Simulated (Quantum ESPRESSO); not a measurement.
ZnO, 2 atoms in the cell. The structure is orthorhombic, space group Cmmm (No. 65). Conventional cell: a = 2.866 Å, b = 7.054 Å, c = 2.838 Å, α = 90.00°, β = 90.00°, γ = 90.00°. Zn (site symmetry mmm) has 4 O at 2.02 Å as nearest neighbours. Around O (site symmetry mmm) lie 4 Zn at 2.02 Å. The cell was built by a generator and needn't be a form met in nature.

- Program: Quantum ESPRESSO 7.5
- Task: single point
- Functional: HSE06
- Potentials or basis: SG15 PBE 1.2
- Cutoff: 1197 eV
- Density cutoff: 4789 eV
- k mesh: 3 × 3 × 3
- Occupations: fixed
- Spin: no spin polarisation
- q mesh for exact exchange: 3 × 3 × 3
- Cutoff for exact exchange: 2394.6 eV
- Mixing beta: 0.5
- Most SCF iterations: 120
- SCF threshold: 1e-07 Ry

Potentials or basis: SG15 PBE 1.2.

Run with:

```bash
$ OMP_NUM_THREADS=1 mpirun -n 2 pw.x -nk 2 -in pw.in > pw.out
```

Hardware: 2 MPI ranks on Arm Neoverse V1, on a shared host.

Problem. How long does it take, and how much memory?

Solution. Wall time 2.1 min on 2 MPI ranks on Arm Neoverse V1 (shared host), peak memory 0.5 GiB a rank. Counts: scf iterations 14, k pools 2, bands 17, k points 8, g dense 21563.
